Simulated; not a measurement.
The calculation used DFT PBE, scalar-relativistic, plane waves, PAW, and for the lanthanide a 4f-in-core norm-conserving potential. All cells share a 690 eV cutoff and Γ-centred k meshes spaced at most about 0.3 Å⁻¹ (about 0.25 or finer for metals, 2π included). No spin polarisation in the final relaxations.

These are static total energies at zero pressure. All come from trial cells, and lower structures may exist.

Question: Order these relaxed structures of Sm3H2 by energy, lowest first, with the energy over the lowest of them.
1.

```
Sm H
1.0
     3.68185    0.00000    0.00000
    -1.84092    3.18857    0.00000
     0.00000    0.00000    9.23272
Sm H
3 2
Direct
  0.66667 0.33333 0.16955
  0.66667 0.33333 0.83045
  0.00000 0.00000 0.50000
  0.00000 0.00000 0.00000
  0.33333 0.66667 0.50000
```

2.

```
Sm H
1.0
     4.82635    0.00000    0.00000
     0.00000    4.82635    0.00000
     0.00000    0.00000    4.82635
Sm H
3 2
Direct
  0.50000 0.00000 0.00000
  0.00000 0.50000 0.00000
  0.00000 0.00000 0.50000
  0.50000 0.50000 0.50000
  0.00000 0.00000 0.00000
```

3.

```
Sm H
1.0
     5.37736    0.00000    0.00000
    -2.68868    4.65693    0.00000
     0.00000    0.00000    4.32879
Sm H
3 2
Direct
  0.66667 0.33333 0.43042
  0.33333 0.66667 0.56958
  0.00000 0.00000 0.00000
  0.66667 0.33333 0.92717
  0.33333 0.66667 0.07283
```

4.

```
Sm H
1.0
     3.07789    1.77702    4.04306
    -3.07789    1.77702    4.04306
     0.00000   -3.55404    4.04306
Sm H
3 2
Direct
  0.33798 0.33798 0.33798
  0.66202 0.66202 0.66202
  0.00000 0.00000 0.00000
  0.82698 0.82698 0.82698
  0.17302 0.17302 0.17302
```

Answer: 1 (0 meV/atom), 3 (228 meV/atom), 4 (384 meV/atom), 2 (411 meV/atom). Forms: 1 P-6m2; 3 P-3m1; 4 R-3m; 2 Pm-3m. Counting H atoms around Sm (those within 1.25 times the shortest such distance or 1.15 times the sum of covalent radii, 1.27 where that leaves under three; a slash parts the counts of unlike sites): cell 1 has Sm 3; cell 3 has Sm 2/6; cell 4 has Sm 1/2; cell 2 has Sm 2.

With hydrogen, zero-point motion can shift such differences by 10 meV/atom or more. Cells relaxed within their symmetry can be saddle points. Some candidate types were left out of the draw beforehand, so a known form may be missing.

The lanthanide is trivalent by construction, without f bands, f moments or other valences.

Cost: 4 of the runs behind this (PBE cell relaxation; inputs of 5 atoms) needed 33 s to 4 min of wall time each, on one thread of Arm Neoverse V1. Launch command: `dft run input.yaml --threads 1 --pin off --max-ram 2560MiB --backend cpu --events-out ev --progress --plain --runs-dir out`. The hosts were shared, and the program was a development build.
